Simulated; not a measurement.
input.yaml

```yaml
crystal:
  lattice:
    - [3.8700614829, -2.3126028644, 0.0]
    - [3.8700614829, 2.3126028644, 0.0]
    - [0.0, 0.0, 9.8887353286]
  atoms:
    - { symbol: I, position: [0.8457315776, 0.1542684224, 0.1200270546] }
    - { symbol: I, position: [0.6542684224, 0.3457315776, 0.6200270546] }
    - { symbol: I, position: [0.1542684224, 0.8457315776, 0.8799729454] }
    - { symbol: I, position: [0.3457315776, 0.6542684224, 0.3799729454] }
hamiltonian:
  xc: r2scan
  pseudopotentials:
    kind: paw
    paw:
      I: "pseudopotentials/I.paw"
basis:
  ecutwfc: 500
  fft_grid_basis: typed
kpoints:
  mp_grid: { grid: [8, 8, 3], shift: [0, 0, 0] }
magnetization:
  spin_polarized: false
scf:
  occupations: { method: fermi_dirac, width: 0.05 }
```

Terminal output

```
Engine: dft, x86_64-unknown-linux-gnu
Pseudopotentials: kind: paw
Pseudopotential: I, paw, valence charge 17, recommended cutoff 500 eV (meta_gga) 
Functional definition: r2SCAN
  parameter k0 = 0.174
  parameter k1 = 0.065
  parameter a1 = 4.9479
  exchange = r2scan_x(k0 = k0, k1 = k1, a1 = a1)
  correlation = r2scan_c
Crystal: 4 atoms, lattice volume = 177.007 Å³
Basis set: ecut = 500 eV, 4507 PW (Γ), exchange–correlation on 144×144×300 points (64 copies of the dense FFT grid, shifted against one another)
Bands: 39, of which v1, the nominal top of the filled ones, is band 34 counted from 1 (33 counted from 0)
Symmetry: 8 space group operations
Space group: Cmce (ITA 64), of the structure as read, at distance tolerance 5.6e-5 Å
k-points: 42 of 192
Non-local potential: I, projectors of the file, l = 0: 2, l = 1: 2, l = 2: 2, l = 3: 2
PAW form: soft (Blöchl's): semilocal exchange-correlation on the pseudo side does not see the compensation charge
PAW frozen core: I, regenerated for the run's functional (the file was generated under x = pbe(κ = 0.804, μ = 0.2195149727645171), c = pbe(β = 0.06672455060314922))
PAW one-centre angular grid: I, 590 points (default); XC on 160 Gauss nodes
Initial density: superposition of atomic densities (neutral atoms: chi_scale 0, normalization atom), corrected by the library's trained network
Initial wavefunctions: pseudopotential atomic-orbital guess
Functional: x = r2scan, c = r2scan; τ floored in thin density (d = 2e-4 eV/Å³)
SCF iter   1: F=—  HF=-30112.089080 eV  |F-HF|=—  |Δ(HF+E_count)|=         —  Δρ=2.94e-3  dr2=1.64e-2  dr2_τ=6.21e-3  ethr=1.77e-3  ⟨swp⟩=9.2  Hψ=7587  notcnv=0
SCF iter   2: F=—  HF=-30112.093582 eV  |F-HF|=—  |Δ(HF+E_count)|=   4.50e-3  Δρ=1.62e-3  dr2=4.47e-3  dr2_τ=3.67e-5  ethr=2.42e-5  ⟨swp⟩=2.2  Hψ=2683  notcnv=0  defer=7
SCF iter   3: F=—  HF=-30112.093110 eV  |F-HF|=—  |Δ(HF+E_count)|=   4.72e-4  Δρ=4.35e-4  dr2=2.95e-4  dr2_τ=1.91e-5  ethr=6.57e-6  ⟨swp⟩=2.0  Hψ=3262  notcnv=0  defer=7
SCF iter   4: F=—  HF=-30112.093030 eV  |F-HF|=—  |Δ(HF+E_count)|=   8.05e-5  Δρ=1.74e-4  dr2=4.64e-5  dr2_τ=8.42e-7  ethr=4.34e-7  ⟨swp⟩=2.0  Hψ=3059  notcnv=0  defer=7
SCF iter   5: F=—  HF=-30112.093001 eV  |F-HF|=—  |Δ(HF+E_count)|=   2.82e-5  Δρ=2.88e-5  dr2=1.51e-6  dr2_τ=7.77e-8  ethr=6.83e-8  ⟨swp⟩=2.0  Hψ=3059  notcnv=0  defer=7
SCF iter   6: F=—  HF=-30112.093002 eV  |F-HF|=—  |Δ(HF+E_count)|=   2.35e-7  Δρ=1.20e-5  dr2=3.58e-7  dr2_τ=6.00e-9  ethr=2.23e-9  ⟨swp⟩=2.0  Hψ=3059  notcnv=0  defer=7
SCF iter   7: F=-30112.093002 eV  HF=-30112.093002 eV  |F-HF|=4.17e-9  |Δ(HF+E_count)|=   1.58e-7  Δρ=2.75e-6  dr2=1.02e-8  dr2_τ=1.78e-10  ethr=1.47e-10  ⟨swp⟩=3.7  Hψ=3913  notcnv=0
SCF 1 converged in 7 iterations: F = -30112.093002 eV  dr2 = 1.02e-8
SCF converged after 7 iterations
Free energy (F): -30112.093002 eV
Harris-Foulkes:  -30112.093002 eV  (|F-HF|=4.17e-9)
Internal energy: -30112.093001 eV  (E = F + TS)
E sigma→0 (E₀):  -30112.093001 eV
Entropy (-TS):   -0.000001 eV (-0.000 meV/atom)
Fermi energy:    4.768072 eV
--- Per-component energies (eV) ---
  E_band       = -1680.338834
  E_kinetic    = 751.491711
  E_local      = -8368.862287  (includes V_loc(G=0)·N_el)
  E_nonlocal   = -367.561480
  E_hartree    = 4262.792921
  E_xc         = -481.536210
  E_vxc        = -556.107605  (∫ρ·V_xc dr)
  E_paw        = -19347.928108  (= ΣΔE_a)
  E_vpaw       = -1697.746668  (= ΣTr[D̂ρ^β])
  E_aug_tail   = -0.000116  (compensation charges beyond the density's cutoff)
  E_vtau       = 32.851435  (kinetic-family band-sum trace: ∫τ·v_τ [+ j·A + Jᵃ·Aᵃ] dr)
  E_ewald      = -6560.781644
  E_core_change = 0.292212  (= ΣΔE_core)
  E_smearing   = -0.000001  (= −TS)
  E_closure    = 0.000000  (closes the sum)
  Σ components = -30112.093002   (vs F -30112.093002, Δ=0.00e0)
```

The run behind this (4 atoms in its input) took 32 s of wall time on one thread (processor not recorded). The program was a development build.
